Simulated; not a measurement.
NaCuS₂, relaxation

The command:

```bash
dft run input.yaml --threads 2 --pin off --max-ram 4096MiB --backend cpu --events-out ev --progress --plain --runs-dir out
```

The input file (plane waves):

```yaml
crystal:
  lattice:
    - [1.71251194, 2.9661564, 0.0]
    - [-3.42502389, 5.93231279, 0.0]
    - [-1.71251194, 0.98871582, 6.77303823]
  atoms:
    - { symbol: Cu, position: [0.0, 0.0, 0.0] }
    - { symbol: Cu, position: [0.0, 0.5, 0.0] }
    - { symbol: Na, position: [0.5, 0.0, 0.5] }
    - { symbol: Na, position: [0.5, 0.5, 0.5] }
    - { symbol: S, position: [0.274, 0.226, 0.822] }
    - { symbol: S, position: [0.274, 0.726, 0.822] }
    - { symbol: S, position: [0.726, 0.274, 0.178] }
    - { symbol: S, position: [0.726, 0.774, 0.178] }
kpoints:
  mp_grid: { grid: [6, 3, 3], shift: [0, 0, 0] }
magnetization:
  spin_polarized: true
scf:
  occupations: { method: gaussian, width: 0.2372 }
  lower_state_search: "off"
hamiltonian:
  pseudopotentials: { kind: paw }
  xc: r2scan
basis:
  ecutwfc: 500
  fft_grid_basis: typed
relax:
  max_steps: 40
output:
  forces: true
  stress: true
  eigenvalues: true
  bader: true
  populations: true
  elf: true
  write_potential: true
  volumetric_format: npy
  dos:
    e_range: [-12, 8]
    de: 0.05
    projected: { site_lists: { Cu: [Cu], Na: [Na], S: [S] } }
checkpoint:
  read: saved_state
```

Origin of the cell: a known structure type with other elements, at an estimated volume, so it need not be a known compound.

The saved state is a converged single point of the same cell.

Steps:

```
step  ΔF (meV/atom)  max force component (eV/Å)  SCF iterations  step was
   1            0.0                       1.337              10  accepted
   2          -36.1                       0.341               6  accepted
   3          -38.9                       0.020               6  accepted
   4          -38.9                       0.001               7  accepted
```

Before:

Space group R-3m (No. 166); the run's cell has a = 3.425 Å, b = 6.850 Å, c = 7.056 Å, α = 75.95°, β = 90.00°, γ = 60.00°. Shortest distances: Cu–S 2.32 Å, Na–S 2.94 Å, S–S 3.12 Å, Cu–Cu 3.43 Å, Na–Na 3.43 Å.

The relaxed structure.

Space group R-3m (No. 166); the run's cell has a = 3.425 Å, b = 6.850 Å, c = 7.056 Å, α = 75.95°, β = 90.00°, γ = 60.00°. Shortest distances: Cu–S 2.38 Å, Na–S 2.86 Å, S–S 3.31 Å, Cu–Cu 3.43 Å, Na–Na 3.43 Å.

```xyz
8
Lattice="1.7125 2.9662 0.0000 -3.4250 5.9323 0.0000 -1.7125 0.9887 6.7730" Properties=species:S:1:pos:R:3 pbc="T T T"
Cu    0.0000    0.0000    0.0000
Cu   -1.7125    2.9662    0.0000
Na    0.0000    1.9774    3.3865
Na   -1.7125    4.9436    3.3865
S    -1.7123    2.9660    5.4463
S    -3.4248    5.9322    5.4463
S    -0.0002    3.9550    1.3268
S    -1.7127    6.9211    1.3268
```

* Free energy lowered by: 38.9 meV/atom
* Final pressure: 1.57 GPa
* Relaxation steps listed: 4

Caveats: no moments, though an odd count or open d shells may carry them; spin is on but no moment was typed; the SCF threshold is looser than advised for a stress; the k mesh is coarse if the cell is a metal; the relaxation held the start's symmetry, so the end may be a saddle point; wide smearing.

The run took 93 s on 2 threads of Arm Neoverse V1, on a shared host, peak memory 0.97 GiB, from a saved density.
